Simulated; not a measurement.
**Screening candidate structures of Zn4SeO3**

Theory: DFT PBE, scalar-relativistic, plane waves, PAW. Each cell gets a short relaxation within its symmetry: 420 eV, a coarse mesh through Γ, smearing of 0.15 eV, at most 16 steps to 0.08 eV/Å and 0.8 GPa. No spin polarisation. Energies are free energies per atom, good to about 0.1 eV/atom between metallic cells, end volumes are rough, and groups of ends are read at 0.1 Å.

The candidates are structure types from databases with the species swapped, cells proposed by chemical analogy and random cells on Wyckoff sites, with guessed sizes.

| # | made from | sites | V start (Å³/atom) |
| --- | --- | --- | --- |
| 1 | random sites (P4/mmm) | Zn 4o; Se 1b; O 2e, 1d | 15.9 |
| 2 | proposed by analogy (P-43m) | Zn 4e; Se 1a; O 3c | 13.7 |
| 3 | random sites (Pm-3m) | Zn 3c, 1b; Se 1a; O 3d | 17.4 |
| 4 | Li3SbS4 cell (P-43m) | Zn 4e; Se 1a; O 3d | 19.0 |
| 5 | random sites (R-3m) | Zn 3a, 9d; Se 3b; O 9e | 15.7 |
| 6 | random sites (P6/mmm) | Zn 3f, 1a; Se 1b; O 3g | 17.3 |
| 7 | Mn4BiSb3 cell (Pmm2) | Zn 2g, 2h; Se 1c; O 1a, 1b, 1d | 14.0 |
| 8 | random sites (P-6m2) | Zn 3k, 1f; Se 1b; O 1e, 2g | 14.6 |
| 9 | InGa3N4 cell (P3m1) | Zn 1c, 1c, 1a, 1a; Se 1a; O 1c, 1c, 1a | 11.9 |
| 10 | random sites (P4/mmm) | Zn 2e, 1c, 1b; Se 1a; O 1d, 2g | 16.4 |
| 11 | random sites (Im-3m) | Zn 8c; Se 2a; O 6b | 13.6 |
| 12 | proposed by analogy (P6_3mc) | Zn 2b, 6c; Se 2b; O 6c | 13.6 |
| 13 | random sites (Pm-3m) | Zn 1b, 3d; Se 1a; O 3c | 14.7 |
| 14 | SrCa3Si4 cell (Pmm2) | Zn 1b, 1a, 1c, 1d; Se 1b; O 1a, 1c, 1d | 17.3 |
| 15 | Fe4Te3S cell (P4mm) | Zn 2c, 2c; Se 1b; O 1b, 1a, 1a | 14.4 |
| 16 | random sites (P6/mmm) | Zn 3f, 1b; Se 1a; O 3g | 17.1 |
| 17 | Sr4GaSi3 cell (Pmm2) | Zn 1a, 1b, 1d, 1c; Se 1a; O 1b, 1d, 1c | 17.6 |
| 18 | Ga4BiAs3 cell (P-43m) | Zn 4e; Se 1a; O 3c | 16.9 |
| 19 | random sites (P6/mmm) | Zn 4h; Se 1a; O 3f | 14.0 |
| 20 | random sites (R-3m) | Zn 6c, 6c; Se 3a; O 3b, 6c | 15.3 |
| 21 | CaPb3Se4 cell (Cmmm) | Zn 4i, 4h; Se 2b; O 4f, 2a | 14.3 |
| 22 | SnTe4Pb3 cell (P4/mmm) | Zn 2g, 1c, 1d; Se 1a; O 2h, 1b | 15.1 |
| 23 | Y4SiS3 cell (I4/mmm) | Zn 4e, 4c; Se 2a; O 2b, 4d | 14.0 |
| 24 | random sites (I4/mmm) | Zn 8f; Se 2a; O 4e, 2b | 13.9 |
| 25 | proposed by analogy (I-42m) | Zn 8i; Se 2a; O 2b, 4d | 13.6 |
| 26 | random sites (I4/mmm) | Zn 8j; Se 2a; O 4d, 2b | 16.7 |
| 27 | Fe4Te3Se cell (P4mm) | Zn 2c, 2c; Se 1a; O 1a, 1b, 1b | 13.8 |
| 28 | random sites (I4/mmm) | Zn 8h; Se 2a; O 2b, 4d | 15.8 |
| 29 | proposed by analogy (P3m1) | Zn 1b, 1a, 1c, 1b; Se 1a; O 1b, 1c, 1b | 13.6 |

Q: Which candidates end lowest after the short relaxation, and how do the others rank?

A: The lowest end has space group P6_3mc (No. 186) and 14.5 Å³/atom; only candidate 12 reaches it. The lowest start before relaxing, candidate 25, ends close behind. 4 other ends lie within 0.1 eV/atom of it, so the top isn't resolved yet.

```
 #  E start (eV/atom)  E end (eV/atom)  end group  V end (Å³/atom)       finished  same end as
12               0.26             0.00     P6_3mc             14.5            yes            -
25               0.03             0.01      I-42m             14.5            yes            -
18               0.17             0.04      P-43m             14.7            yes            -
 2               0.09             0.04      P-43m             14.5            yes           18
 9               0.45             0.05       P3m1             14.7            yes            -
29               0.21             0.06       P3m1             14.7            yes            -
27               1.83             0.25       P4mm             17.3            yes            -
15               2.45             0.25       P4mm             16.7  stopped early           27
 7               0.63             0.28       Pmm2             14.0  stopped early            -
23               0.47             0.31     I4/mmm             12.6            yes            -
21               0.58             0.33       Cmmm             12.5            yes            -
22               0.62             0.35     P4/mmm             13.1            yes            -
17               1.63             0.36       Pmm2             13.1  stopped early            -
14               1.74             0.37       Pmm2             13.1  stopped early            -
13               0.51             0.41      Pm-3m             12.6            yes            -
26               2.41             0.44     I4/mmm             15.9            yes            -
28               0.80             0.72     I4/mmm             13.6            yes            -
 4               1.50             0.77      P-43m             14.0            yes            -
19               1.32             0.83     P6/mmm             16.2            yes            -
20               4.43             0.89       R-3m             16.1            yes            -
11               0.98             0.93      Im-3m             12.2            yes            -
 1               3.01             0.96     P4/mmm             21.8            yes            -
16               1.18             1.08     P6/mmm             18.2            yes            -
 5               1.66             1.15       R-3m             12.7            yes            -
10               2.39             1.22     P4/mmm             19.5            yes            -
 3               1.43             1.22      Pm-3m             13.6            yes            -
24               4.63             1.25     I4/mmm             18.0            yes            -
 6               1.88             1.42     P6/mmm             15.4  stopped early            -
 8               3.47             1.82      P-6m2             24.6            yes            -
```

Energies count from the lowest end; groups are read at 0.1 Å. Cells stopped early, at the step cap or the time limit, are upper bounds. Ends are matched loosely, so a merged end can be a slightly distorted copy, and ends listed apart can be strained forms of one structure.

The runs shown took about 37 CPU minutes on Intel(R) Xeon(R) Processor @ 2.50GHz (Skylake/Cascade Lake), a shared host. Some structure types and database cells were kept out of the candidates from the start, so a known form may be missing.
